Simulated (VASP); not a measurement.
# Si in VASP: how settings move the r2SCAN single point

Aim: see what changed inputs do to the r2SCAN single point of diamond Si, under +1.0 % equal strain in all directions.

The runs shown are made with VASP 6.6.1. PAW datasets, plane waves. (Simulation; spin polarisation is off (in the reference).)

### Step 1. The system as given

The cell comes from an earlier relaxation with r2SCAN in another program. Some of the altered inputs switch spin polarisation on.

Space group Fd-3m (No. 227), cubic; conventional cell a = 5.499 Å, 20.78 Å³ an atom. Near Si stand 4 Si at 2.38 Å.

As a file:

```cif
data_structure
_symmetry_space_group_name_H-M 'P 1'
_symmetry_Int_Tables_number 1
_cell_length_a 3.8882
_cell_length_b 3.8882
_cell_length_c 3.8882
_cell_angle_alpha 60.000
_cell_angle_beta 60.000
_cell_angle_gamma 60.000
_cell_volume 41.56
loop_
_atom_site_label
_atom_site_type_symbol
_atom_site_fract_x
_atom_site_fract_y
_atom_site_fract_z
_atom_site_occupancy
Si1 Si 0.00000 0.00000 0.00000 1
Si2 Si 0.25000 0.25000 0.25000 1
```

### Step 2. Baseline

File INCAR:

```
ENCUT = 520.000000
SIGMA = 0.010000
EDIFF = 1.00e-07
ALGO = Normal
METAGGA = R2SCAN
PREC = Accurate
IBRION = -1
ISIF = 2
ISMEAR = 0
NBANDS = 11
NELM = 120
NSW = 0
LASPH = .TRUE.
LCHARG = .TRUE.
LELF = .TRUE.
LWAVE = .FALSE.
LREAL = .FALSE.
```

File KPOINTS:

```
KPOINTS created by Atomic Simulation Environment
0
Gamma
8 8 8
0 0 0
```

File POSCAR:

```
Si
 1.0000000000000000
     0.0000000000000000    2.7493400846000000    2.7493400846000000
     2.7493400846000000    0.0000000000000000    2.7493400846000000
     2.7493400846000000    2.7493400846000000    0.0000000000000000
 Si
   2
Cartesian
  0.0000000000000000  0.0000000000000000  0.0000000000000000
  1.3746700423000000  1.3746700423000000  1.3746700423000000
```

A file KPOINTS_OPT adds named points for the levels; it doesn't enter the self-consistent loop.

Potentials: the recommended PBE PAW datasets, 8 valence electrons.

Launch:

```sh
$ mpirun -np 1 vasp_std
```

The closing lines of the self-consistent loop in OSZICAR:

```text
DAV:  12    -0.175347821051E+02   -0.12569E-06   -0.87742E-08   502   0.179E-03    0.607E-04
DAV:  13    -0.175347819137E+02    0.19140E-06   -0.68944E-09   406   0.595E-04    0.133E-04
DAV:  14    -0.175347818486E+02    0.65129E-07   -0.11201E-09   403   0.261E-04
   1 F= -.17534782E+02 E0= -.17534782E+02  d E =-.377161E-54
```

Run time: 64 s. Hardware: 1 MPI rank of Intel Xeon Platinum 8488C, shared host; peak memory 0.16 GiB.

Values of the reference: energy (σ→0) -17.5348 eV, pressure -2.94 GPa, gap on the mesh 0.87 eV.

### Step 3. Try 1

File INCAR:

```
ENCUT = 520.000000
SIGMA = 0.010000
ALGO = Normal
METAGGA = R2SCAN
PREC = Accurate
IBRION = -1
ISIF = 2
ISMEAR = 0
NBANDS = 11
NELM = 120
NSW = 0
LASPH = .TRUE.
LCHARG = .FALSE.
LWAVE = .FALSE.
LREAL = .FALSE.
EDIFF = 0.001
ISPIN = 2
MAGMOM = 0.5 0.5
```

KPOINTS is that of step 2.

POSCAR is that of step 2.

Launch:

```sh
$ mpirun -np 1 vasp_std
```

Printed to the terminal (iteration lines stand in OSZICAR):

```text
POSCAR found type information on POSCAR Si
 POSCAR found :  1 types and       2 ions
 -----------------------------------------------------------------------------
|                                                                             |
|                                                                             |
|     You enforced a specific xc type in the INCAR file but a different       |
|     I HOPE YOU KNOW WHAT YOU ARE DOING!                                     |
|                                                                             |
 -----------------------------------------------------------------------------

 LDA part: xc-table for (None), standard interpolation
 POSCAR, INCAR and KPOINTS ok, starting setup
 FFT: planning ... GRIDC
 FFT: planning ... GRID_SOFT
 FFT: planning ... GRID
 WAVECAR not read
 entering main loop
```

OSZICAR:

```text
N       E                     dE             d eps       ncg     rms          rms(c)
DAV:   1    -0.165430474101E+01   -0.16543E+01   -0.30268E+03  1276   0.535E+02
DAV:   2    -0.179938262025E+02   -0.16340E+02   -0.15775E+02  1718   0.856E+01
DAV:   3    -0.185069861034E+02   -0.51316E+00   -0.51142E+00  1639   0.125E+01
DAV:   4    -0.185107438009E+02   -0.37577E-02   -0.37572E-02  1502   0.137E+00
DAV:   5    -0.185107814630E+02   -0.37662E-04   -0.37662E-04  1560   0.129E-01    0.612E+00
DAV:   6    -0.175135856025E+02    0.99720E+00   -0.13555E-01  1436   0.219E+00    0.398E+00
DAV:   7    -0.174708739586E+02    0.42712E-01   -0.13504E-01  1401   0.190E+00    0.161E+00
DAV:   8    -0.175334660274E+02   -0.62592E-01   -0.22732E-02  1396   0.980E-01    0.582E-01
DAV:   9    -0.175346006638E+02   -0.11346E-02   -0.16852E-03  1328   0.241E-01    0.219E-01
DAV:  10    -0.175345331916E+02    0.67472E-04   -0.25973E-03  1334   0.279E-01
   1 F= -.17534533E+02 E0= -.17534533E+02  d E =-.788719E-48  mag=    -0.0005
```

Parts of OUTCAR:

```text
k-points           NKPTS =     29   k-points in BZ     NKDIM =     29   number of bands    NBANDS=     11

   NELECT =       8.0000    total number of electrons

   dimension x,y,z NGX =    30 NGY =   30 NGZ =   30
   dimension x,y,z NGXF=    60 NGYF=   60 NGZF=   60

  energy-cutoff  :      520.00
  volume of cell :       41.56
      direct lattice vectors                 reciprocal lattice vectors
     0.000000000  2.749340085  2.749340085    -0.181861823  0.181861823  0.181861823
     2.749340085  0.000000000  2.749340085     0.181861823 -0.181861823  0.181861823
     2.749340085  2.749340085  0.000000000     0.181861823  0.181861823 -0.181861823

 k-points in reciprocal lattice and weights: KPOINTS created by Atomic Simulation Env
   0.00000000  0.00000000  0.00000000       0.002
   0.12500000  0.00000000  0.00000000       0.016
   0.25000000  0.00000000  0.00000000       0.016
   0.37500000  0.00000000  0.00000000       0.016
   0.50000000  0.00000000  0.00000000       0.008
   0.12500000  0.12500000  0.00000000       0.012
   0.25000000  0.12500000  0.00000000       0.047
   0.37500000  0.12500000  0.00000000       0.047
[... 21 more k-points ...]

 E-fermi :   5.4711

 k-point     1 :       0.0000    0.0000    0.0000
  band No.  band energies     occupation
      1      -6.9041      1.00000
      2       5.3712      1.00000
      3       5.3712      1.00000
      4       5.3712      1.00000
      5       8.0971      0.00000
      6       8.0971      0.00000
      7       8.0971      0.00000
      8       8.8918      0.00000
      9      13.4760      0.00000
     10      13.4760      0.00000
     11      13.8951      0.00000

 k-point     2 :       0.1250    0.0000    0.0000
  band No.  band energies     occupation
      1      -6.6959      1.00000
      2       3.7440      1.00000
      3       5.0757      1.00000
      4       5.0757      1.00000
      5       8.0523      0.00000
      6       8.5323      0.00000
      7       8.5323      0.00000
      8      10.2823      0.00000
      9      13.0099      0.00000
     10      13.0099      0.00000
     11      14.6675      0.00000

 k-point     3 :       0.2500    0.0000    0.0000
  band No.  band energies     occupation
      1      -6.0891      1.00000
      2       1.3634      1.00000
      3       4.5884      1.00000
      4       4.5884      1.00000
      5       7.5910      0.00000
      6       9.0848      0.00000
      7       9.0848      0.00000
      8      12.5892      0.00000
      9      12.9766      0.00000
     10      12.9766      0.00000
     11      14.9245      0.00000

 k-point     4 :       0.3750    0.0000    0.0000
  band No.  band energies     occupation
      1      -5.1830      1.00000
      2      -0.6970      1.00000
      3       4.2466      1.00000
      4       4.2466      1.00000
      5       7.2296      0.00000
      6       9.0632      0.00000
      7       9.0632      0.00000
      8      13.7523      0.00000
      9      14.3916      0.00000
     10      14.3916      0.00000
     11      15.4959      0.00000

[... the tables of k-points 5 to 29 left out ...]

  Total       -0.7511768     -0.7511768     -0.7511768      0.0000000     -0.0000000      0.0000000
  in kB      -28.9559192    -28.9559192    -28.9559192      0.0000000     -0.0000000      0.0000000
  external PRESSURE =     -28.9559192 kB  Pullay stress =       0.0000000 kB

 POSITION                                       TOTAL-FORCE (eV/Angst)
 -----------------------------------------------------------------------------------
      0.00000      0.00000      0.00000         0.000000      0.000000      0.000000
      1.37467      1.37467      1.37467        -0.000000     -0.000000     -0.000000
 -----------------------------------------------------------------------------------
    total drift:                               -0.000000     -0.000000     -0.000000

  FREE ENERGIE OF THE ION-ELECTRON SYSTEM (eV)
  ---------------------------------------------------
  free  energy   TOTEN  =       -17.5345331916 eV

  energy  without entropy=      -17.5345331916  energy(sigma->0) =      -17.53453319
```

Wall time 80 s (1 MPI rank of Intel Xeon Platinum 8488C, shared host); peak memory 0.19 GiB.

Changed: EDIFF = 0.001, ISPIN = 2, MAGMOM = 0.5 0.5. The run ends normally. Against the reference the energy moves by +0.1 meV/atom. The run starts with moments and ends with 0.00 μB a cell: no net moment is left.

### Step 4. Try 2

File INCAR:

```
ENCUT = 520.000000
SIGMA = 0.010000
EDIFF = 1.00e-07
ALGO = Normal
PREC = Accurate
IBRION = -1
ISIF = 2
ISMEAR = 0
NBANDS = 11
NELM = 120
NSW = 0
LASPH = .TRUE.
LCHARG = .FALSE.
LWAVE = .FALSE.
LREAL = .FALSE.
METAGGA = TPSS
```

KPOINTS is that of step 2.

POSCAR is that of step 2.

Launch:

```sh
$ mpirun -np 1 vasp_std
```

Standard output, without the iteration lines:

```text
POSCAR found type information on POSCAR Si
 POSCAR found :  1 types and       2 ions
 -----------------------------------------------------------------------------
|                                                                             |
|                                                                             |
|     You enforced a specific xc type in the INCAR file but a different       |
|     I HOPE YOU KNOW WHAT YOU ARE DOING!                                     |
|                                                                             |
 -----------------------------------------------------------------------------

 LDA part: xc-table for (None), standard interpolation
 POSCAR, INCAR and KPOINTS ok, starting setup
 FFT: planning ... GRIDC
 FFT: planning ... GRID_SOFT
 FFT: planning ... GRID
 WAVECAR not read
 entering main loop
```

OSZICAR:

```text
N       E                     dE             d eps       ncg     rms          rms(c)
DAV:   1     0.394599600027E+02    0.39460E+02   -0.22586E+04   638   0.659E+04
DAV:   2    -0.111914139140E+02   -0.50651E+02   -0.47016E+02  1060   0.948E+02
DAV:   3    -0.188636254847E+02   -0.76722E+01   -0.72876E+01  1101   0.691E+01
DAV:   4    -0.193723612742E+02   -0.50874E+00   -0.50551E+00  1252   0.214E+01
DAV:   5    -0.190906104807E+02    0.28175E+00   -0.22502E+00  1063   0.183E+00    0.637E+00
DAV:   6    -0.196788016183E+02   -0.58819E+00   -0.74793E+00   773   0.249E+01    0.457E+00
DAV:   7    -0.196369954359E+02    0.41806E-01   -0.17162E-01   765   0.242E+00    0.293E+00
DAV:   8    -0.196298809084E+02    0.71145E-02   -0.77070E-02   746   0.159E+00    0.177E-01
DAV:   9    -0.196314741924E+02   -0.15933E-02   -0.31424E-03   814   0.442E-01    0.188E-01
DAV:  10    -0.196316945542E+02   -0.22036E-03   -0.73805E-04   722   0.146E-01    0.545E-02
DAV:  11    -0.196317306845E+02   -0.36130E-04   -0.54988E-05   773   0.540E-02    0.207E-02
DAV:  12    -0.196317385065E+02   -0.78220E-05   -0.20525E-05   728   0.331E-02    0.124E-02
DAV:  13    -0.196317385516E+02   -0.45137E-07   -0.18990E-07   793   0.278E-03
   1 F= -.19631739E+02 E0= -.19631739E+02  d E =-.240955E-16
```

From OUTCAR:

```text
k-points           NKPTS =     29   k-points in BZ     NKDIM =     29   number of bands    NBANDS=     11

   NELECT =       8.0000    total number of electrons

   dimension x,y,z NGX =    30 NGY =   30 NGZ =   30
   dimension x,y,z NGXF=    60 NGYF=   60 NGZF=   60

  energy-cutoff  :      520.00
  volume of cell :       41.56
      direct lattice vectors                 reciprocal lattice vectors
     0.000000000  2.749340085  2.749340085    -0.181861823  0.181861823  0.181861823
     2.749340085  0.000000000  2.749340085     0.181861823 -0.181861823  0.181861823
     2.749340085  2.749340085  0.000000000     0.181861823  0.181861823 -0.181861823

 k-points in reciprocal lattice and weights: KPOINTS created by Atomic Simulation Env
   0.00000000  0.00000000  0.00000000       0.002
   0.12500000  0.00000000  0.00000000       0.016
   0.25000000  0.00000000  0.00000000       0.016
   0.37500000  0.00000000  0.00000000       0.016
   0.50000000  0.00000000  0.00000000       0.008
   0.12500000  0.12500000  0.00000000       0.012
   0.25000000  0.12500000  0.00000000       0.047
   0.37500000  0.12500000  0.00000000       0.047
[... 21 more k-points ...]

 E-fermi :   5.4798

 k-point     1 :       0.0000    0.0000    0.0000
  band No.  band energies     occupation
      1      -6.4511      2.00000
      2       5.4269      2.00000
      3       5.4269      2.00000
      4       5.4269      2.00000
      5       8.1354      0.00000
      6       8.1354      0.00000
      7       8.1354      0.00000
      8       8.7581      0.00000
      9      13.3070      0.00000
     10      13.3121      0.00000
     11      13.3121      0.00000

 k-point     2 :       0.1250    0.0000    0.0000
  band No.  band energies     occupation
      1      -6.2489      2.00000
      2       3.8598      2.00000
      3       5.1532      2.00000
      4       5.1532      2.00000
      5       8.0146      0.00000
      6       8.5450      0.00000
      7       8.5450      0.00000
      8      10.1217      0.00000
      9      12.8398      0.00000
     10      12.8398      0.00000
     11      14.1035      0.00000

 k-point     3 :       0.2500    0.0000    0.0000
  band No.  band energies     occupation
      1      -5.6597      2.00000
      2       1.5571      2.00000
      3       4.6963      2.00000
      4       4.6963      2.00000
      5       7.5188      0.00000
      6       9.0664      0.00000
      7       9.0664      0.00000
      8      12.3224      0.00000
      9      12.7858      0.00000
     10      12.7858      0.00000
     11      14.4349      0.00000

 k-point     4 :       0.3750    0.0000    0.0000
  band No.  band energies     occupation
      1      -4.7793      2.00000
      2      -0.4398      2.00000
      3       4.3739      2.00000
      4       4.3739      2.00000
      5       7.1474      0.00000
      6       9.0368      0.00000
      7       9.0368      0.00000
      8      13.3406      0.00000
      9      14.1365      0.00000
     10      14.1365      0.00000
     11      15.0613      0.00000

[... the tables of k-points 5 to 29 left out ...]

  Total       -0.5884791     -0.5884791     -0.5884791      0.0000000      0.0000000      0.0000000
  in kB      -22.6843463    -22.6843463    -22.6843463      0.0000000      0.0000000      0.0000000
  external PRESSURE =     -22.6843463 kB  Pullay stress =       0.0000000 kB

 POSITION                                       TOTAL-FORCE (eV/Angst)
 -----------------------------------------------------------------------------------
      0.00000      0.00000      0.00000        -0.000000     -0.000000     -0.000000
      1.37467      1.37467      1.37467         0.000000      0.000000      0.000000
 -----------------------------------------------------------------------------------
    total drift:                                0.000000      0.000000      0.000000

  FREE ENERGIE OF THE ION-ELECTRON SYSTEM (eV)
  ---------------------------------------------------
  free  energy   TOTEN  =       -19.6317385516 eV

  energy  without entropy=      -19.6317385516  energy(sigma->0) =      -19.63173855
```

Run time: 66 s. Hardware: 1 MPI rank of Intel Xeon Platinum 8488C, shared host; peak memory 0.16 GiB.

Changed: METAGGA = TPSS. VASP runs to the end. Its total energy is on another scale than the reference's; the pressure goes from -2.9 to -2.3 GPa, the gap on the mesh goes from 0.87 to 0.75 eV. The functional is now TPSS, on datasets made with PBE.

### Step 5. Try 3

Changes to INCAR since step 2:

```diff
@@ -10,8 +10,7 @@
 NBANDS = 11
-NELM = 120
 NSW = 0
 LASPH = .TRUE.
-LCHARG = .TRUE.
-LELF = .TRUE.
+LCHARG = .FALSE.
 LWAVE = .FALSE.
 LREAL = .FALSE.
+NELM = 89
```

KPOINTS is that of step 2.

File POSCAR:

```
Si
 1.0000000000000000
     2.7493400000000001    0.0000000000000000    2.7493400000000001
     0.0000000000000000    2.7493400000000001    2.7493400000000001
     2.7493400000000001    2.7493400000000001    0.0000000000000000
 Si
   2
Cartesian
  0.0000000000000000  0.0000000000000000  0.0000000000000000
  1.3746700000000001  1.3746700000000001  1.3746700000000001
```

Launch:

```sh
$ mpirun -np 1 vasp_std
```

Standard output, without the iteration lines:

```text
-----------------------------------------------------------------------------
|                                                                             |
|     EEEEEEE  RRRRRR   RRRRRR   OOOOOOO  RRRRRR      ###     ###     ###     |
|     E        R     R  R     R  O     O  R     R     ###     ###     ###     |
|     E        R     R  R     R  O     O  R     R     ###     ###     ###     |
|     EEEEE    RRRRRR   RRRRRR   O     O  RRRRRR       #       #       #      |
|     E        R   R    R   R    O     O  R   R                               |
|     E        R    R   R    R   O     O  R    R      ###     ###     ###     |
|     EEEEEEE  R     R  R     R  OOOOOOO  R     R     ###     ###     ###     |
|                                                                             |
|     ERROR: the triple product of the basis vectors is negative exchange     |
|     two basis vectors                                                       |
|                                                                             |
|       ---->  I REFUSE TO CONTINUE WITH THIS SICK JOB ... BYE!!! <----       |
|                                                                             |
 -----------------------------------------------------------------------------

1
```

It took 0.9 s on 1 MPI rank of Intel Xeon Platinum 8488C, shared host.

Changed: another POSCAR. VASP stops before the first electronic step. Its message: «ERROR: the triple product of the basis vectors is negative exchange two basis vectors ---->  I REFUSE TO CONTINUE WITH THIS SICK JOB ... BYE!!! <----
»

The three cell vectors form a left-handed set: their triple product is negative.

The cure: swap two vectors, with the matching coordinates.

### Step 6. Side by side

| run | changed | ending | energy change (meV/atom) | pressure (GPa) | gap on the mesh (eV; negative: overlap) | electronic steps | time | usable |
| --- | --- | --- | --- | --- | --- | --- | --- | --- |
| ref. | – | converged | 0 | -2.9 | 0.87 | 14 | 64 s | yes |
| 1 | EDIFF = 0.001, ISPIN = 2, MAGMOM = 0.5 0.5 | converged | 0.1 | -2.9 | – | 10 | 80 s | yes |
| 2 | METAGGA = TPSS | converged | – | -2.3 | 0.75 | 13 | 66 s | yes |
| 3 | another POSCAR | refused | – | – | – | – | 0.9 s | no |

What this shows: Of 3 altered inputs, 1 gave no result, 2 gave usable results. «EDIFF = 0.001, ISPIN = 2, MAGMOM = 0.5 0.5» moves the energy by 0.1 meV/atom.
